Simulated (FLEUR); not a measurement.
# TiSe (F-43m) in FLEUR: single point with LDA+U

Aim: the single point of TiSe with LDA+U.

Program: FLEUR MaX-R8.1 (later development tree). These are calculated values, not measurements. Logs are shortened: lines on timing, memory, paths and dates and some standing lists are left out, and cuts for length are marked.

### 1 Starting point

It takes space group F-43m (No. 216, cubic). Conventional cell: a = 6.206 Å, b = 6.206 Å, c = 6.206 Å, α = 90.00°, β = 90.00°, γ = 90.00°. Around Ti (site symmetry -43m) lie 4 Se at 2.69 Å. Se (site symmetry -43m) has 4 Ti at 2.69 Å as nearest neighbours.

The cell comes from a database or a generator and needn't be the stable form of this composition.

### 2 Single point, LDA+U

The input, inp.xml:

```xml
<?xml version="1.0" encoding="UTF-8" standalone="no"?>
<fleurInput fleurInputVersion="0.39">
   <comment>
      TiSe                                                                                                
   </comment>
   <calculationSetup>
      <cutoffs Kmax="4.17" Gmax="12.9" GmaxXC="12.9" numbands="0"/>
      <scfLoop itmax="100" minDistance="0.0002" maxIterBroyd="50" imix="Anderson" alpha="0.05" precondParam="0.0" spinf="2.0" sdNocoIR="T"/>
      <coreElectrons ctail="T" frcor="F" kcrel="0" coretail_lmax="0"/>
      <xcFunctional name="vwn" relativisticCorrections="F"/>
      <magnetism jspins="1"/>
      <soc l_soc="F" theta="0.0" phi="0.0" spav="F"/>
      <expertModes spex="0" secvar="F"/>
      <geometryOptimization l_f="F" forcealpha="1.0" forcemix="BFGS" epsdisp="0.00001" epsforce="0.00001"/>
      <ldaU l_linMix="F" mixParam="0.05" spinf="1.0"/>
   </calculationSetup>
   <cell>
      <bzIntegration valenceElectrons="28.0" mode="gauss" fermiSmearingEnergy="0.00183747">
         <kPointListSelection listName="default-1"/>
         <!-- k-points included here -->
         <xi:include xmlns:xi="http://www.w3.org/2001/XInclude" href="kpts.xml"> </xi:include>
      </bzIntegration>
      <!-- symmetry operations included here -->
      <xi:include xmlns:xi="http://www.w3.org/2001/XInclude" href="sym.xml"> </xi:include>
      <bulkLattice scale="1.0">
         <bravaisMatrix>
            <row-1>    0.0000000000000000     5.8638270621341544     5.8638270621341544</row-1>
            <row-2>    5.8638270621341544     0.0000000000000000     5.8638270621341544</row-2>
            <row-3>    5.8638270621341544     5.8638270621341544     0.0000000000000000</row-3>
         </bravaisMatrix>
      </bulkLattice>
   </cell>
   <atomSpecies>
      <species name="Titanium (Ti)" element="Ti" atomicNumber="22">
         <mtSphere radius="2.35" gridPoints="777" logIncrement="0.015"/>
         <atomicCutoffs lmax="9" lnonsphr="9"/>
         <electronConfig flipSpins="F">
            <coreConfig>(1s1/2) (2s1/2) (2p1/2) (2p3/2)</coreConfig>
            <valenceConfig>(3s1/2) (3p1/2) (3p3/2) (4s1/2) (3d3/2) (3d5/2)</valenceConfig>
            <stateOccupation state="(3d3/2)" spinUp="0.400000" spinDown="0.400000"/>
            <stateOccupation state="(3d5/2)" spinUp="0.600000" spinDown="0.600000"/>
         </electronConfig>
         <energyParameters s="4" p="4" d="3" f="4"/>
         <ldaU l="2" U="4" J="0.7" l_amf="F"/>
         <lo type="SCLO" l="0" n="3" eDeriv="0"/>
         <lo type="SCLO" l="1" n="3" eDeriv="0"/>
         <lo type="SCLO" l="1" n="3" eDeriv="1"/>
         <lo type="SCLO" l="3" n="4" eDeriv="2"/>
      </species>
      <species name="Selenium (Se)" element="Se" atomicNumber="34">
         <mtSphere radius="2.35" gridPoints="777" logIncrement="0.016"/>
         <atomicCutoffs lmax="9" lnonsphr="9"/>
         <electronConfig flipSpins="F">
            <coreConfig>(1s1/2) (2s1/2) (2p1/2) (2p3/2) (3s1/2) (3p1/2) (3p3/2)</coreConfig>
            <valenceConfig>(3d3/2) (3d5/2) (4s1/2) (4p1/2) (4p3/2)</valenceConfig>
            <stateOccupation state="(4p1/2)" spinUp="0.666667" spinDown="0.666667"/>
            <stateOccupation state="(4p3/2)" spinUp="1.333333" spinDown="1.333333"/>
         </electronConfig>
         <energyParameters s="4" p="4" d="4" f="4"/>
         <lo type="SCLO" l="2" n="3" eDeriv="0"/>
         <lo type="SCLO" l="0" n="4" eDeriv="2"/>
         <lo type="SCLO" l="1" n="4" eDeriv="2"/>
         <lo type="SCLO" l="3" n="4" eDeriv="2"/>
      </species>
   </atomSpecies>
   <atomGroups>
      <atomGroup species="Titanium (Ti)">
         <relPos label="                   1">.0000000000 .0000000000 .0000000000</relPos>
         <force calculate="T" relaxXYZ="TTT"/>
      </atomGroup>
      <atomGroup species="Selenium (Se)">
         <relPos label="                   2">1.000/4.000 1.000/4.000 1.000/4.000</relPos>
         <force calculate="T" relaxXYZ="TTT"/>
      </atomGroup>
   </atomGroups>
   <output dos="F" band="F" slice="F">
      <checks vchk="F" cdinf="F"/>
      <bandDOS minEnergy="-.5*Htr" maxEnergy="0.5*Htr" sigma="0.015" storeEVData="T"/>
      <vacuumDOS vacdos="F" integ="F" star="F" nstars="0" locx1="0.0" locy1="0.0" locx2="0.0" locy2="0.0" nstm="0" tworkf="0.0"/>
      <unfoldingBand unfoldBand="F" supercellX="1" supercellY="1" supercellZ="1"/>
      <plotting iplot="0" polar="F">
         <plot TwoD="T" vec1="  1.0  0.0  0.0" vec2="  0.0  1.0  0.0" vec3="  0.0  0.0  1.0" zero="  0.0  0.0  0.0" file="plot"/>
      </plotting>
      <chargeDensitySlicing numkpt="0" minEigenval="0.0" maxEigenval="0.0" nnne="0" pallst="F"/>
      <specialOutput eonly="F"/>
      <moessbauerParams electricFieldGradient="T" isomerShift="T" coreHyperfine="T" valenceHyperfine="T"/>
      <magneticCircularDichroism mcd="F" energyLo="-10.0" energyUp="0.0"/>
   </output>
  <!-- We include the file relax.xml here to enable relaxations (see documentation) -->
  <xi:include xmlns:xi="http://www.w3.org/2001/XInclude" href="relax.xml"> <xi:fallback/> </xi:include>
</fleurInput>
```

The input, crystal.txt:

```
TiSe
&input cartesian=F /
0.0000000000  3.1030036500  3.1030036500
3.1030036500  0.0000000000  3.1030036500
3.1030036500  3.1030036500  0.0000000000
1.8897261246
1.0 1.0 1.0

2
22 0.0000000000  0.0000000000  0.0000000000
34 0.2500000000  0.2500000000  0.2500000000

&kpt div1=5 div2=5 div3=5 gamma=T /
```

Potentials or basis: all-electron, FLAPW.

The run is started by

```console
> inpgen -f crystal.txt -profile fastHighL
> # inp.xml edited to the form shown
> fleur_MPI
```

The log of the run:

```text
Welcome to FLEUR        (www.flapw.de)
      MaX-Release 8.1          (www.max-centre.eu)

 ========== k-point set info ==========
 Selected k-point list: default-1
 k-point list type: mesh
 5 x 5 x 5
 Number of k points: 10

 ------------Calculation Setup---------------------------
 Number of MPI-tasks      :            1
 Number of PE/node        :            1
 Number of OMP-threads    :            1
 Most efficient MPI parallelization for:
           1           2           5          10
 Additional eigenvalue parallelization possible
 Number of basis functions:          587
 Approximate size of matrices (H+S) per k-point:         0.010 GB
 --------------------------------------------------------
 no density matrix found ... skipping LDA+U
 Reset of history
 Iteration:     1   Distance:       4.75390832 me/bohr^3
 Iteration:     2   Distance:       6.00826372 me/bohr^3
 Iteration:     3   Distance:       5.23583919 me/bohr^3
 Iteration:     4   Distance:       3.39991555 me/bohr^3
 Iteration:     5   Distance:       4.11708762 me/bohr^3
 Iteration:     6   Distance:       2.42611027 me/bohr^3
 Iteration:     7   Distance:       2.45265449 me/bohr^3
 Iteration:     8   Distance:       0.26540702 me/bohr^3
 Iteration:     9   Distance:       0.34417136 me/bohr^3
 Iteration:    10   Distance:       0.13318242 me/bohr^3
 Iteration:    11   Distance:       0.05529511 me/bohr^3
 Iteration:    12   Distance:       0.06483532 me/bohr^3
 Iteration:    13   Distance:       0.02354065 me/bohr^3
 Iteration:    14   Distance:       0.02130254 me/bohr^3
 Iteration:    15   Distance:       0.00106793 me/bohr^3
 Iteration:    16   Distance:       0.00240281 me/bohr^3
 Iteration:    17   Distance:       0.00027750 me/bohr^3
 Iteration:    18   Distance:       0.00018608 me/bohr^3

 ********************************************************************
 Run finished successfully
 Stop message:
   all done
 ********************************************************************
```

Wall time 46 s (1 thread of Intel Xeon Platinum 8259CL at 2.50GHz (Skylake/Cascade Lake), shared host); peak memory 0.07 GiB.

Results:

```yaml
Free_energy: -89227.2621 eV
Valence_electrons_inside_the_program's_atomic_spheres: Ti 9.99; Se 14.39 (radii Ti 2.35, Se 2.35 bohr)
```

Eigenvalues of the final occupation matrices:
| site | spin | trace | eigenvalues |
| --- | --- | --- | --- |
| atom type 1 | 1 | 1.79 | 0.22 0.22 0.45 0.45 0.45 |

Core levels (eV from the Fermi level):
| atom | levels |
| --- | --- |
| 1 Ti | 1s1/2 -4851.7, 2s1/2 -531.8, 2p1/2 -444.1, 2p3/2 -438.4 |
| 2 Se | 1s1/2 -12474.7, 2s1/2 -1599.2, 2p1/2 -1435.5, 2p3/2 -1393.9, 3s1/2 -207.8, 3p1/2 -151.8, 3p3/2 -146.0 |

Caveat: with Gaussian smearing the program prints no entropy term, so the energy of a metal isn't a free energy.
